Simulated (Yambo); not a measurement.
A run of Yambo 5.3.0 is set up as follows.

File optics3.in:

```
optics
chi
Chimod= "IP"
% BndsRnXd
 1 | 36 |
%
% LongDrXd
 1 | 0 | 0 |
%
% QpntsRXd
 1 | 1 |
%
% EnRngeXd
 0 | 10 | eV
%
% DmRngeXd
 0.1 | 0.1 | eV
%
ETStpsXd= 200
```

The input scf.in:

```
&CONTROL
  calculation = 'scf'
  prefix = 'pwscf'
  outdir = './tmp'
  pseudo_dir = './pseudo'
/
&SYSTEM
  ibrav = 0
  nat = 2
  ntyp = 2
  ecutwfc = 84
  nbnd = 17
  occupations = 'smearing'
  smearing = 'fd'
  degauss = 0.00367493
  force_symmorphic = .true.
/
&ELECTRONS
  conv_thr = 4d-10
  electron_maxstep = 120
  mixing_beta = 0.5
/
ATOMIC_SPECIES
B     10.8100 B.upf
Pt   195.0840 Pt.upf
CELL_PARAMETERS angstrom
  -1.6113195500    1.6113195500    2.2516265200
   1.6113195500   -1.6113195500    2.2516265200
   1.6113195500    1.6113195500   -2.2516265200
ATOMIC_POSITIONS crystal
B      0.5000000000    0.5000000000    0.0000000000
Pt     0.0000000000    0.0000000000    0.0000000000
K_POINTS automatic
14 14 14 0 0 0
```

Contents of nscf.in:

```
&CONTROL
  calculation = 'nscf'
  prefix = 'pwscf'
  outdir = './tmp'
  pseudo_dir = './pseudo'
/
&SYSTEM
  ibrav = 0
  nat = 2
  ntyp = 2
  ecutwfc = 84
  nbnd = 36
  occupations = 'smearing'
  smearing = 'fd'
  degauss = 0.00367493
  force_symmorphic = .true.
/
&ELECTRONS
  conv_thr = 1d-08
  diago_full_acc = .true.
  diago_thr_init = 1d-06
/
ATOMIC_SPECIES
B     10.8100 B.upf
Pt   195.0840 Pt.upf
CELL_PARAMETERS angstrom
  -1.6113195500    1.6113195500    2.2516265200
   1.6113195500   -1.6113195500    2.2516265200
   1.6113195500    1.6113195500   -2.2516265200
ATOMIC_POSITIONS crystal
B      0.5000000000    0.5000000000    0.0000000000
Pt     0.0000000000    0.0000000000    0.0000000000
K_POINTS automatic
14 14 14 0 0 0
```

Potentials or basis: PseudoDojo 0.4.1 SR PBE standard.

The run is started by

```bash
$ OMP_NUM_THREADS=1 pw.x -in scf.in > scf.out
$ OMP_NUM_THREADS=1 pw.x -in nscf.in > nscf.out
$ cd tmp/pwscf.save; p2y; mv SAVE ../..; cd ../..
$ OMP_NUM_THREADS=1 yambo
$ OMP_NUM_THREADS=1 yambo -F optics3.in -J optics3 -C optics3_out
```

Problem. Estimate the band gap on the k mesh, mean-field level.

Solution. None (metal or under the smearing width).

Dielectric function (along the field direction of the input):
| energy (eV) | real part | imaginary part |
| --- | --- | --- |
| 0.25 | -2.54 | 122.38 |
| 0.45 | -27.48 | 46.11 |
| 0.70 | -4.61 | 14.62 |
| 0.95 | 12.07 | 9.21 |
| 1.21 | 4.00 | 17.39 |
| 1.46 | 7.18 | 11.10 |
| 1.71 | 11.68 | 8.37 |
| 1.96 | 10.40 | 14.12 |
| 2.21 | 4.29 | 12.51 |
| 2.46 | 7.11 | 9.32 |
| 2.71 | 8.76 | 11.77 |
| 2.96 | 6.86 | 11.63 |
| 3.22 | 5.36 | 13.00 |
| 3.47 | 1.24 | 9.22 |
| 3.72 | 3.44 | 7.29 |
| 3.97 | 4.90 | 6.94 |
| 4.22 | 5.43 | 8.46 |
| 4.47 | 3.62 | 6.37 |
| 4.72 | 5.95 | 6.61 |
| 4.97 | 5.55 | 5.72 |
| 5.23 | 7.78 | 8.09 |
| 5.48 | 7.60 | 10.73 |
| 5.73 | 7.51 | 12.46 |
| 5.98 | 2.72 | 13.48 |
| 6.23 | 2.19 | 14.26 |
| 6.48 | -3.05 | 12.60 |
| 6.73 | -2.83 | 9.07 |
| 6.98 | -1.88 | 9.02 |
| 7.24 | -2.94 | 7.08 |
| 7.49 | -2.99 | 6.32 |
| 7.74 | -2.53 | 5.22 |
| 7.99 | -1.40 | 4.06 |
| 8.24 | -1.33 | 5.00 |
| 8.49 | -1.39 | 4.38 |
| 8.74 | -1.31 | 4.24 |
| 8.99 | -1.64 | 3.86 |
| 9.25 | -1.82 | 3.43 |
| 9.50 | -1.26 | 2.58 |
| 9.75 | -0.73 | 2.38 |
| 10.00 | -0.45 | 2.24 |

Caveat: the intraband (Drude) term of the metal is left out; the ground state has no gap, which makes the many-body step unreliable; independent-particle spectra lack excitons. Spin-orbit coupling is left out, which matters for the levels of Pt.

Run time: the Yambo run behind this (2 atoms in its input) took 12 s (wall time) on one thread of Arm Neoverse V2. The host was shared with other jobs. The ground-state run before it isn't counted.
